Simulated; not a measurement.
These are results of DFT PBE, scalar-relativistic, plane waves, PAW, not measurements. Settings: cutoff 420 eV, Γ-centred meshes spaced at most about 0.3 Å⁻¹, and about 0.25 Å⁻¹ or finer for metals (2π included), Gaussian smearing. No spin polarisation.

Temperature and zero-point effects are left out.

Compare these two cells of Sc2Ta3O, each relaxed at this level.

A.

```yaml
crystal:
  lattice:
    - [2.98234, 0.00000, 0.00000]
    - [0.00000, 2.98234, 0.00000]
    - [0.00000, 0.00000, 12.36756]
  atoms:
    - { symbol: Sc, position: [0.50000, 0.00000, 0.76667] }
    - { symbol: Sc, position: [0.00000, 0.50000, 0.23333] }
    - { symbol: Ta, position: [0.50000, 0.00000, 0.40931] }
    - { symbol: Ta, position: [0.00000, 0.50000, 0.59069] }
    - { symbol: Ta, position: [0.00000, 0.00000, 0.00000] }
    - { symbol: O, position: [0.50000, 0.50000, 0.00000] }
```

B.

```yaml
crystal:
  lattice:
    - [5.25248, 0.00000, 0.00000]
    - [-2.62624, 4.54878, 0.00000]
    - [0.00000, 0.00000, 5.42848]
  atoms:
    - { symbol: Sc, position: [0.66667, 0.33333, 0.00000] }
    - { symbol: Sc, position: [0.33333, 0.66667, 0.00000] }
    - { symbol: Ta, position: [0.50000, 0.50000, 0.50000] }
    - { symbol: Ta, position: [0.50000, 0.00000, 0.50000] }
    - { symbol: Ta, position: [0.00000, 0.50000, 0.50000] }
    - { symbol: O, position: [0.00000, 0.00000, 0.00000] }
```

**Question.** Which form is favoured at zero pressure, and by what margin per atom?

**Answer.** A is lower, by 1.22 eV/atom. A has space group P-4m2 (No. 115), 18.3 Å³/atom and no gap on its mesh; B has space group P6/mmm (No. 191), 21.6 Å³/atom and no gap. Counting Sc or Ta atoms around O (for each partner element, those within 1.25 times its shortest distance or 1.15 times the sum of covalent radii, where it is the nearest in units of that sum or under 1.3; the shortest distance is added where it is long for a bond), A has O 4 and B has O 6 from 3.0 Å. The denser one is the lower, and pressure would at first widen the difference. In A, Sc is surrounded by 4 Sc at 2.98 Å, 4 Ta at 3.03 Å, 2 O at 3.25 Å and 2 Ta at 3.25 Å; around Ta on a site of symmetry 2mm lie 8 Ta at 2.98–3.08 Å and 4 Sc at 3.03 Å; around O lie 4 Ta at 2.11 Å, 4 O at 2.98 Å and 4 Sc at 3.25 Å; 1 more site not described. In B, around Sc lie 3 O at 3.03 Å, 3 Sc at 3.03 Å and 6 Ta at 3.11 Å; Ta has 4 Ta at 2.63 Å and 4 Sc at 3.11 Å; O is surrounded by 6 Sc at 3.03 Å. Both come from invented guesses.

These runs have no spin–orbit coupling, which can matter for Ta. A magnetic state wasn't ruled out in cells without spin, among them P-4m2, P6/mmm. Cells relaxed within their symmetry can be saddle points.
